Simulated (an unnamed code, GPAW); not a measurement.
## A script for HfSeO (PBE in single-zeta orbitals)

These are simulated results from GPAW 26.7.0, not measurements. The cell was built from a prototype and was relaxed with r2SCAN in plane waves (unnamed code). It may be hypothetical. It is a single sheet, repeated along a and b, with vacuum along c. All runs are without spin polarisation.

In-plane lattice: a = 3.454 Å, b = 3.454 Å, γ = 120.0°; thickness between the outer nuclei 2.52 Å. Around Hf lie 3 O at 2.15 Å and 3 Se at 2.64 Å; around O lie 3 Hf at 2.15 Å; around Se lie 3 Hf at 2.64 Å.

The basis is minimal: single zeta, one radial function for each shell that the log's basis lists. It describes the filled bands fairly and the empty ones poorly.

run.py reads:

```python
import json
from ase import Atoms
from gpaw import GPAW, PW, FermiDirac

atoms = Atoms(['Hf', 'O', 'Se'],
              cell=[[3.453893, 0.0, -0.0], [-1.726947, 2.991159, 0.0], [-0.0, 0.0, 30.041689]],
              scaled_positions=[[0.0, 0.0, 0.309874], [0.333333, 0.666667, 0.336444], [0.666667, 0.333333, 0.252433]],
              pbc=True)
calc = GPAW(mode='lcao', basis='sz(dzp)', h=0.2, xc='PBE', kpts={'size': (6, 6, 1), 'gamma': True},
            occupations=FermiDirac(0.02), maxiter=100, legacy_gpaw=True, txt='gpaw.txt')
atoms.calc = calc
res = {'energy': atoms.get_potential_energy(force_consistent=True)}
res['electrons'] = calc.get_number_of_electrons()
res['k'] = calc.get_ibz_k_points().tolist()
res['levels'] = [calc.get_eigenvalues(kpt=i).tolist() for i in range(len(res['k']))]
points = [[0.0, 0.0, 0.0], [0.5, 0.0, 0.0], [0.333333, 0.333333, 0.0], [0.0, 0.401042, 0.0]]
bands = calc.fixed_density(kpts=points, symmetry='off', txt='bands.txt')
res['points'] = [bands.get_eigenvalues(kpt=i).tolist() for i in range(len(points))]
json.dump(res, open('results.json', 'w'))
print('free energy (eV):', round(res['energy'], 5))
```

Command: `python run.py`.

The log gpaw.txt, trimmed of paths, versions and times, then the last line on the terminal. An iter line gives the energy in eV and the logarithms of the changes of orbitals (plane waves alone) and density (c: converged):

```
___ ___ ___ _ _ _
 |   |   |_  | | | |

 | | | | | . | | | |

 |__ |  _|___|_____|  26.7.0
 |___|_|

Input parameters:
  basis: sz(dzp)
  h: 0.2
  kpts: {gamma: True,
         size: (6, 6, 1)}
  maxiter: 100
  mode: lcao
  occupations: {fixmagmom: False,
                name: fermi-dirac,
                width: 0.02}
  xc: PBE

System changes: positions, numbers, cell, pbc, initial_charges, initial_magmoms

Initialize ...

species:
  Hf:
    name:    Hafnium
    Z:       72.0
    valence: 12
    core:    60
    charge:  0.0  # [|e|]
    compensation charges:
      type: gauss
      rc: 0.41  # [Å]
      lmax: 2
    cutoffs:
      filter: 2.36  # [Å]
      core: 4.02  # [Å]
    projectors
    | kind |    occ | energy [eV] | rcut [Å] |

    |------|--------|-------------|----------|

    |   5s |  2.000 |     -66.831 |    1.397 |

    |   6s |  2.000 |      -5.097 |    1.397 |

    |   5p |  6.000 |     -35.599 |    1.307 |

    |   6p |  0.000 |      -1.401 |    1.307 |

    |   5d |  2.000 |      -2.699 |    1.334 |

    |    d |        |      24.513 |    1.334 |

    LCAO basis set for Hf:
      Name: sz(dzp)
      Number of radial functions: 5
      Number of spherical harmonics: 13
        l=0, rc=3.5625 Bohr: 5s-sz confined orbital
        l=0, rc=9.5469 Bohr: 6s-sz confined orbital
        l=1, rc=4.3125 Bohr: 5p-sz confined orbital
        l=1, rc=13.4375 Bohr: 6p-sz confined orbital
        l=2, rc=8.5000 Bohr: 5d-sz confined orbital
      Number of RI-basis functions 0

  O:
    name:    Oxygen
    Z:       8.0
    valence: 6
    core:    2
    charge:  0.0  # [|e|]
    compensation charges:
      type: gauss
      rc: 0.21  # [Å]
      lmax: 2
    cutoffs:
      filter: 1.17  # [Å]
      core: 0.83  # [Å]
    projectors
    | kind |    occ | energy [eV] | rcut [Å] |

    |------|--------|-------------|----------|

    |   2s |  2.000 |     -23.961 |    0.688 |

    |   2p |  4.000 |      -9.029 |    0.598 |

    |    s |        |       3.251 |    0.688 |

    |    p |        |      18.182 |    0.598 |

    |    d |        |       0.000 |    0.619 |

    LCAO basis set for O:
      Name: sz(dzp)
      Number of radial functions: 2
      Number of spherical harmonics: 4
        l=0, rc=4.3438 Bohr: 2s-sz confined orbital
        l=1, rc=5.3906 Bohr: 2p-sz confined orbital
      Number of RI-basis functions 0

  Se:
    name:    Selenium
    Z:       34.0
    valence: 6
    core:    28
    charge:  0.0  # [|e|]
    compensation charges:
      type: gauss
      rc: 0.27  # [Å]
      lmax: 2
    cutoffs:
      filter: 1.77  # [Å]
      core: 2.67  # [Å]
    projectors
    | kind |    occ | energy [eV] | rcut [Å] |

    |------|--------|-------------|----------|

    |   4s |  2.000 |     -17.277 |    0.847 |

    |   4p |  4.000 |      -6.512 |    1.005 |

    |    s |        |       9.935 |    0.847 |

    |    p |        |      20.699 |    1.005 |

    |    d |        |       0.000 |    0.847 |

    LCAO basis set for Se:
      Name: sz(dzp)
      Number of radial functions: 2
      Number of spherical harmonics: 4
        l=0, rc=5.7344 Bohr: 4s-sz confined orbital
        l=1, rc=7.2656 Bohr: 4p-sz confined orbital
      Number of RI-basis functions 0

Reference energy: -478030.499707  # eV

Spin-paired calculation

Convergence criteria:
 Maximum [total energy] change in last 3 cyles: 0.0005 eV / valence electron
 Maximum integral of absolute [dens]ity change: 0.0001 electrons / valence electron
 Maximum integral of absolute [eigenst]ate change: 4e-08 eV^2 / valence electron
 Maximum number of scf [iter]ations: 100
 (Square brackets indicate name in SCF output, whereas a 'c' in
 the SCF output indicates the quantity has converged.)

Symmetries present (total): 1

  ( 1  0  0)
  ( 0  1  0)
  ( 0  0  1)

36 k-points: 6 x 6 x 1 Monkhorst-Pack grid + [1/12,1/12,0.000000]
20 k-points in the irreducible part of the Brillouin zone
       k-points in crystal coordinates                weights
   0:     0.00000000    0.00000000    0.00000000          1/36
   1:     0.00000000    0.16666667    0.00000000          2/36
   2:     0.00000000    0.33333333    0.00000000          2/36
   3:     0.00000000    0.50000000    0.00000000          1/36
   4:     0.16666667   -0.33333333    0.00000000          2/36
   5:     0.16666667   -0.16666667    0.00000000          2/36
   6:     0.16666667    0.00000000    0.00000000          2/36
   7:     0.16666667    0.16666667    0.00000000          2/36
   8:     0.16666667    0.33333333    0.00000000          2/36
   9:     0.16666667    0.50000000    0.00000000          2/36
          ...
  19:     0.50000000    0.50000000    0.00000000          1/36

Wave functions: LCAO
  Diagonalizer: Serial LAPACK
  Atomic Correction: dense with blas
  Data-type: complex

Occupation numbers: Fermi-Dirac:
  width: 0.0200  # eV

Eigensolver
   LCAO using direct dense diagonalizer

Densities:
  Coarse grid: 16*16*152 grid
  Fine grid: 32*32*304 grid
  Total Charge: 0.000000

Density mixing:
  Method: separate
  Backend: msr1
  Linear mixing parameter: 0.05
  old densities: 10
  Width of damping distribution: 1.1
  Damping of long wavelength oscillations: 20

Hamiltonian:
  XC and Coulomb potentials evaluated on a 32*32*304 grid
  Using the PBE Exchange-Correlation functional
  Interpolation: tri-quintic (5. degree polynomial)
  Poisson solver: FastPoissonSolver using
    Stencil: 8*3+1=25 point O(h^6) finite-difference Laplacian
    FFT axes: [np.int64(0), np.int64(1), np.int64(2)]
    FST axes: []

XC parameters: PBE with 2 nearest neighbor stencil

Total number of cores used: 1

Number of atoms: 3
Number of atomic orbitals: 21
Number of bands in calculation: 19
Number of valence electrons: 24
Bands to converge: occupied
Positions:
   0 Hf     0.000000    0.000000    9.309138    ( 0.0000,  0.0000,  0.0000)
   1 O     -0.000002    1.994107   10.107346    ( 0.0000,  0.0000,  0.0000)
   2 Se     1.726948    0.997052    7.583514    ( 0.0000,  0.0000,  0.0000)

Unit cell:
           periodic     x           y           z      points  spacing
  1. axis:    yes    3.453893    0.000000   -0.000000    16     0.1869
  2. axis:    yes   -1.726947    2.991159    0.000000    16     0.1869
  3. axis:    yes   -0.000000    0.000000   30.041689   152     0.1976

  Lengths:   3.453893   3.453893  30.041689
  Angles:   90.000000  90.000000 120.000008

Effective grid spacing dv^(1/3) = 0.1998

iter:   1   -21.759048        c
iter:   2   -21.283893        c -1.06
iter:   3   -20.209206        c -1.12
iter:   4   -20.215372        c -1.63
iter:   5   -20.216386c       c -1.69
iter:   6   -20.171989        c -1.80
iter:   7   -20.171116        c -2.74
iter:   8   -20.170766c       c -2.92
iter:   9   -20.170762c       c -3.86
iter:  10   -20.170761c       c -4.29c

Converged after 10 iterations.

Energy contributions relative to reference atoms: (reference = -478030.499707)

Kinetic:        +19.505887
Potential:      -20.871652
External:        +0.000000
XC:             -19.396146
Entropy (-ST):   -0.000000
Local:           +0.591150
SIC:             +0.000000
--------------------------
Free energy:    -20.170761
Extrapolated:   -20.170761

Showing only first 2 kpts
 Kpt  Band  Eigenvalues  Occupancy
  0    10     -3.07538    2.00000
  0    11     -3.07315    2.00000
  0    12     -1.56639    0.00000
  0    13     -1.56510    0.00000

  1    10     -4.77363    2.00000
  1    11     -3.87594    2.00000
  1    12     -1.66943    0.00000
  1    13     -0.75025    0.00000

Fermi level: -2.37610

Gap: 1.243 eV
Transition (v -> c):
  (s=0, k=0, n=11, [0.00, 0.00, 0.00]) -> (s=0, k=2, n=12, [0.00, 0.33, 0.00])
Direct/indirect transitions are different
Direct gap: 1.507 eV
Transition at: (s=0, k=0, n=11, [0.00, 0.00, 0.00])

free energy (eV): -20.17076
```

The gap in the log is over the mesh alone; results.json adds the listed points. PBE in single-zeta orbitals gives a gap of 1.24 eV. On the same cell, plane-wave PBE (unnamed code, 12×12×1 k points and the special points) gives a gap of 1.20 eV and r2SCAN a gap of 1.52 eV; on shared hosts these took about 17 and 32 core-seconds on the 3-atom cell. Spin-orbit coupling, left out in all these runs, can cut or reorder the gap by tenths of an eV, up to about 1 eV with Pb or Bi.

Spin-orbit coupling is left out, which matters wherever the heavy atoms make up the band edges.
